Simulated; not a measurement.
# LaCu₂: energy above given cell and pressure against volume ratio

Results calculated with an electronic-structure code, not measured. Plane-wave density functional theory, PAW datasets, Gaussian smearing 0.05 eV: equation of state, the given zero-pressure cell scaled in volume with shape and atoms relaxed.

The cell before it is scaled or strained (space group P6/mmm, No. 191):
```
cell vectors (Å)
   4.2852     0.0000     0.0000
  -2.1426     3.7111     0.0000
   0.0000     0.0000     3.7188
atoms (fractions of the cell vectors)
La  0.00000  0.00000  0.00000
Cu  0.33330  0.66670  0.50000
Cu  0.66670  0.33330  0.50000
```

Settings of every row: functional PBEsol; exact exchange fraction 0; fraction rule fixed; exchange screening 0 Å⁻¹; dispersion none; spin treatment none; moment partition spheres; spin axis none; wave cutoff 420 eV; k mesh 8x8x6.

Atom hubbard u: 0 on all atoms.

Limits: no spin-orbit coupling, which matters for these elements.

| row | volume ratio | V (Å³/atom) | energy above given cell (meV per atom) | pressure (GPa) |
| --- | --- | --- | --- | --- |
| 1 | 0.96 | 18.924 | ? | ? |
| 2 | 0.98 | 19.318 | 1.86 | 1.57 |
| 3 | 1 | 19.713 | 0 | 0 |
| 4 | 1.02 | 20.107 | 1.85 | -1.47 |
| 5 | 1.04 | 20.501 | 7.07 | -2.73 |

Question: what energy above given cell and pressure should row 1 give?

Worked fit of energy above given cell. Take u = (V_r/V)^(2/3) − 1 with V_r = 19.91 Å³ an atom, which is twice the finite (Eulerian) strain; such expansions in the strain, on which the Birch-Murnaghan equation of state is built, carry the rest volume and the bulk modulus. The shown rows have u = 0.02033, 0.00665, -0.00654, -0.01931. Least squares give energy above given cell = 0.484 − 141.89 × u + 10310.3 × u² meV per atom; a straight line predicts inner rows, each left out in turn, worse (root mean square 2.6 against 0.0074 meV per atom). All shown rows lie on it to the printed digit. Its lowest point lies at u = 0.0069, or V = 19.71 Å³ an atom, and the curvature there gives the bulk modulus with shape and atoms relaxed, B = (4/9)(1 + u)² E″(u)/V = 75.5 GPa. The withheld row has u = 0.03444, so the fit gives 0.484 − 141.89 × (0.03444) + 10310.3 × (0.03444)² = 7.83 meV per atom.

The calculation gave 7.74 meV per atom. The fit lies 0.09 meV per atom (1.2 % of the value, 1.2 % of the column's range) above it; its largest miss of a shown row is 0.00 meV per atom. This row lies beyond the range of the fit.

Worked fit of pressure. Take u = (V_r/V)^(2/3) − 1 with V_r = 19.91 Å³ an atom, which is twice the finite (Eulerian) strain; such expansions in the strain, on which the Birch-Murnaghan equation of state is built, carry the rest volume and the bulk modulus. The shown rows have u = 0.02033, 0.00665, -0.00654, -0.01931. Least squares give pressure = −0.754 + 108.49 × u + 300.3 × u² GPa; a straight line predicts inner rows, each left out in turn, worse (root mean square 0.08 against 0.043 GPa). The rows lie off it by -0.01, 0.02, -0.02, 0.01. The pressure vanishes at u = 0.0068, or V = 19.71 Å³ an atom, and there the bulk modulus with shape and atoms relaxed is B = −V dP/dV = (2/3)(1 + u) dP/du = 75.6 GPa. The withheld row has u = 0.03444, so the fit gives −0.754 + 108.49 × (0.03444) + 300.3 × (0.03444)² = 3.34 GPa.

The calculation gave 3.29 GPa. The fit lies 0.05 GPa (1.5 % of the value, 0.83 % of the column's range) above it; its largest miss of a shown row is 0.02 GPa. This row lies beyond the range of the fit.

Cost: 5 of the runs behind this (PBEsol fixed-volume relaxation; inputs of 3 atoms) needed 4.4 to 5.8 s of wall time each (median 5.7 s), on 4 threads of Arm Neoverse V1. Launch command: `dft run input.yaml --threads 4 --pin off --max-ram 6144MiB --backend cpu --events-out ev --progress --plain --runs-dir out`. The hosts were shared, so the times are rough. The program was a development build.
